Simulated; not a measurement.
SiO₂: stable or not

It was reached by relaxing an invented guess, and it needn't be the stable form of this composition.

These are results of DFT PBE+D3(BJ), scalar-relativistic, plane waves, PAW, not measurements. Settings of the last relaxation (3-atom cell): 420 eV, 8×8×6 k points, Gaussian smearing of 0.02 eV, no spin polarisation.

Space group P-4m2 (No. 115). a = 2.826 Å, b = 2.826 Å, c = 4.215 Å, α = 90.00°, β = 90.00°, γ = 90.00°
| atom | site | symmetry | x | y | z |
| --- | --- | --- | --- | --- | --- |
| Si | 1a | -4m2 | 0.0000 | 0.0000 | 0.0000 |
| O | 2g | 2mm. | 0.0000 | 0.5000 | 0.2036 |

The zero of energy is the elements' standard structures at the same level (O₂ as a molecule); no fitted shifts are applied.

**Question.** These tests were run: energy against the elements; phonons at Γ. What do they show?

**Answer.**

```tsv
test	result
energy against the elements	−2.577 eV/atom
phonons at Γ	lowest optical mode 382 cm⁻¹
```

It fails none of these tests. Other phases of the system weren't compared here, so this isn't yet thermodynamic stability. Phonons away from Γ weren't computed.

The run for the phonons used an 8×8×6 k mesh.

Wall times, where recorded: PBE+D3(BJ) single point (3 atoms), 1.3 s; PBE+D3(BJ) cell relaxation (2 runs, 3 atoms), 8.1 to 11 s each; PBE+D3(BJ) phonon run, 49 s. They ran on one thread of AMD EPYC 7R43 (Zen 3). Each time covers all that its run computed. The hosts were shared, and the program was a development build.
